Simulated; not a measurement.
# SrCrO3, perovskite type: one geometry, two states

An SCF can end in more than one state. Here SrCrO3, perovskite type, a known structure type filled with other elements, at an estimated volume, is run from each state found earlier: which lies lowest, and what else changes?

All numbers below are computed with an electronic-structure code (DFT, PBE, plane waves, PAW).

**1. The system as given**

It takes space group Pm-3m (No. 221, cubic). Conventional cell: a = 3.746 Å, b = 3.746 Å, c = 3.746 Å, α = 90.00°, β = 90.00°, γ = 90.00°. Around Cr (site symmetry m-3m) lie 6 O at 1.87 Å. O (site symmetry 4/mmm) is surrounded by 2 Cr at 1.87 Å and 4 Sr at 2.65 Å. Around Sr (site symmetry m-3m) lie 12 O at 2.65 Å.

Its coordinates follow in the input file.

The states: A, Cr1 up, Cr2 up (collinear spin); B, Cr1 up, Cr2 down (collinear spin). Each run reads its own saved solution as saved_state.

**2. State A: the run**

The input, input.yaml:

```yaml
crystal:
  lattice:
    - [3.7458907, 0.0, 0.0]
    - [0.0, 3.7458907, 0.0]
    - [0.0, 0.0, 7.49178139]
  atoms:
    - { symbol: Cr, position: [0.0, 0.0, 0.0], spin: 2.0 }
    - { symbol: Cr, position: [0.0, 0.0, 0.5], spin: 2.0 }
    - { symbol: O, position: [0.5, 0.0, 0.0] }
    - { symbol: O, position: [0.5, 0.0, 0.5] }
    - { symbol: O, position: [0.0, 0.5, 0.0] }
    - { symbol: O, position: [0.0, 0.5, 0.5] }
    - { symbol: O, position: [0.0, 0.0, 0.25] }
    - { symbol: O, position: [0.0, 0.0, 0.75] }
    - { symbol: Sr, position: [0.5, 0.5, 0.25] }
    - { symbol: Sr, position: [0.5, 0.5, 0.75] }
kpoints:
  mp_grid: { grid: [6, 6, 3], shift: [0, 0, 0] }
magnetization:
  spin_polarized: true
scf:
  occupations: { method: fermi_dirac, width: 0.0754 }
  lower_state_search: "off"
  max_iter: 200
hamiltonian:
  pseudopotentials: { kind: paw }
  xc: pbe
basis:
  ecutwfc: 420
  fft_grid_basis: typed
output:
  forces: true
  stress: true
  eigenvalues: true
  bader: true
  populations: true
  elf: true
  write_potential: true
  volumetric_format: npy
  dos:
    e_range: [-12, 8]
    de: 0.05
    projected: { site_lists: { Cr: [Cr], O: [O], Sr: [Sr] } }
checkpoint:
  read: saved_state
```

**4. Run from state B**

input.yaml, as its differences from that of step 2:

```diff
@@ -5,2 +5,3 @@
     - [0.0, 0.0, 7.49178139]
+  symmetry: { detect: false, time_reversal: true }
   atoms:
@@ -18,2 +19,13 @@
   mp_grid: { grid: [6, 6, 3], shift: [0, 0, 0] }
+  band_path:
+    path:
+      - [0.0, 0.0, 0.0]
+      - [0.0, 0.5, 0.0]
+      - [0.5, 0.5, 0.0]
+      - [0.0, 0.0, 0.0]
+      - [0.5, 0.5, 1.0]
+      - [0.0, 0.5, 0.0]
+      - [0.5, 0.5, 1.0]
+      - [0.5, 0.5, 0.0]
+    npoints: 8
 magnetization:
```

(Steps that only read results are left out.)

What does the calculation give? Wanted: for each run, free energy; largest site moment; size of the net moment; gap; pressure; largest force.

**Answer**, as computed:

```tsv
state	free energy (meV/atom)	largest site moment (μB)	size of the net moment (μB/cell)	gap (eV)	pressure (GPa)	largest force (eV/Å)	SCF cycles
A	19.5	1.41	3.71	metal	15.4	0.00	14
B	0.0	1.36	0.00	metal	14.6	0.00	16
```

State B lies lowest, 19.5 meV per atom under state A. At the same volume their pressures differ by 0.8 GPa. Every run converged, so convergence alone does not show that a state is the lowest.

Keep in mind: a 3d oxide or halide that comes out metallic without a U or exact exchange, which may be an insulator in nature.

Time and hardware: of two timed runs behind this (inputs of 10 atoms), the shorter took 37 s of wall time and the longer 82 s, on 2 threads (processor not recorded). The program was a development build.
